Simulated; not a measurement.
Level of theory: DFT PBE, scalar-relativistic, plane waves, PAW. Settings: cutoff 420 eV, Γ-centred meshes spaced at most about 0.3 Å⁻¹ (2π included), Gaussian smearing. No spin polarisation.

All energies are static (0 K, no zero-point motion).

Two relaxed structures of YSF:

1.

```
CELL_PARAMETERS angstrom
4.06511 0.00000 0.00000
-2.03255 3.52048 0.00000
0.00000 0.00000 16.80298
ATOMIC_POSITIONS crystal
Y 0.00000 0.00000 0.00000
Y 0.00000 0.00000 0.50000
Y 0.33333 0.66667 0.25000
Y 0.66667 0.33333 0.75000
S 0.33333 0.66667 0.08558
S 0.66667 0.33333 0.58558
S 0.33333 0.66667 0.41442
S 0.66667 0.33333 0.91442
F 0.00000 0.00000 0.25000
F 0.00000 0.00000 0.75000
F 0.33333 0.66667 0.75000
F 0.66667 0.33333 0.25000
```

2.

```
CELL_PARAMETERS angstrom
3.88962 0.00000 0.00000
0.00000 3.88962 0.00000
0.00000 0.00000 4.36055
ATOMIC_POSITIONS crystal
Y 0.50000 0.50000 0.00000
S 0.00000 0.00000 0.00000
F 0.50000 0.50000 0.50000
```

Task: Which would you expect to be lower, and how large is the difference?

Result: Cell 1 is lower, by 48 meV/atom. Cell 1 has space group P6_3/mmc (No. 194), 20.0 Å³/atom and a gap of 2.58 eV on its mesh; cell 2 has space group P4/mmm (No. 123), 22.0 Å³/atom and a gap of 1.05 eV. Counting F or S atoms around Y (for each partner element, those within 1.25 times its shortest distance or 1.15 times the sum of covalent radii, where it is the nearest in units of that sum or under 1.3; a slash parts the counts of unlike sites), cell 1 has Y 6/8 and cell 2 has Y 6. The denser one is the lower, and pressure would at first widen the difference. In cell 1, around Y on a site of symmetry -3m lie 6 S at 2.75 Å; S has 4 Y at 2.75–2.76 Å; around F on its first site lie 3 F at 2.35 Å and 3 Y at 2.35 Å; 2 more sites not described. In cell 2, Y is surrounded by 2 F at 2.18 Å and 4 S at 2.75 Å; around S lie 4 Y at 2.75 Å; F is surrounded by 2 Y at 2.18 Å. Origin: cell 1, reached from a cell as deposited in COD, among other starts; cell 2, invented. The lowest form computed isn't among them: it has space group P4/nmm (No. 129), 16.4 Å³/atom, is reached from a Materials Project cell and lies 23 meV/atom below the best shown.

Kohn–Sham gaps at this level usually fall short of measured ones. Cells relaxed within their symmetry can be saddle points. Some types were kept out of the candidates beforehand, so the set may lack a known form.
